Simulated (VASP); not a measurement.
Set up this calculation in VASP 6.6.1, as the native input.

```
Task                   : relaxation of cell and atoms
Functional             : PBE
Potentials or basis    : VASP PAW PBE potentials, release 64 (Mg, Se)
Cutoff                 : 520 eV
k mesh                 : 7 × 7 × 2
Occupations            : gaussian, width 0.03 eV
Spin                   : no spin polarisation
Further INCAR settings : ALGO = Normal; EDIFF = 1e-06; IBRION = 2; EDIFFG = -0.01; NSW = 90; ISIF = 3
```

The structure of MgSe lies in POSCAR:

```
MgSe
1.0
    3.8959848600      0.0000000000      0.0000000000
   -1.9479924300      3.3740218600      0.0000000000
    0.0000000000      0.0000000000     12.7450000000
Mg Se
4 4
Direct
    0.6666666700      0.3333333300      0.6243232600
    0.3333333300      0.6666666700      0.3756767400
    0.3333333300      0.6666666700      0.1243232600
    0.6666666700      0.3333333300      0.8756767400
    0.3333333300      0.6666666700      0.7500000000
    0.6666666700      0.3333333300      0.2500000000
    0.0000000000      0.0000000000      0.0000000000
    0.0000000000      0.0000000000      0.5000000000
```

The cell was built by a generator and needn't be a form met in nature.

These files were run (other wordings do the same):

INCAR

```
PREC = Accurate
ENCUT = 520
EDIFF = 1E-6
ISMEAR = 0
SIGMA = 0.03
LREAL = F
LASPH = T
NELM = 120
ALGO = Normal
ISIF = 3
LWAVE = F
LCHARG = F
GGA = PE
IBRION = 2
NSW = 90
EDIFFG = -0.01
KPAR = 2
```

KPOINTS

```
regular mesh
0
Gamma
  7 7 2
```

Potentials or basis: VASP PAW PBE potentials, release 64 (Mg, Se).

Run with:

```console
$ cat potpaw_PBE.64/Mg/POTCAR potpaw_PBE.64/Se/POTCAR > POTCAR
$ mpirun -np 2 vasp_std > vasp.out
```

It gave:

```
Relaxed volume                         : 20.89 Å³/atom
Relaxed cell                           : a = 3.884 Å, b = 3.884 Å, c = 12.797 Å, α = 90.00°, β = 90.00°, γ = 120.00°
Space group after relaxing (to 0.05 Å) : P6_3/mmc (No. 194)
Energy gained by relaxing              : 0.3 meV/atom
Ionic steps                            : 5
Pressure after relaxing                : 0.0 GPa
Band gap on the k mesh                 : 2.30 eV, indirect (least direct gap 2.32 eV)
```

Caveat: an odd mesh through Γ misses points on the zone boundary, where band edges often lie.

Run time: 72 s on 2 MPI ranks on Intel(R) Xeon(R) 6975P-C (Granite Rapids), on a shared host, peak memory 0.29 GiB a rank.
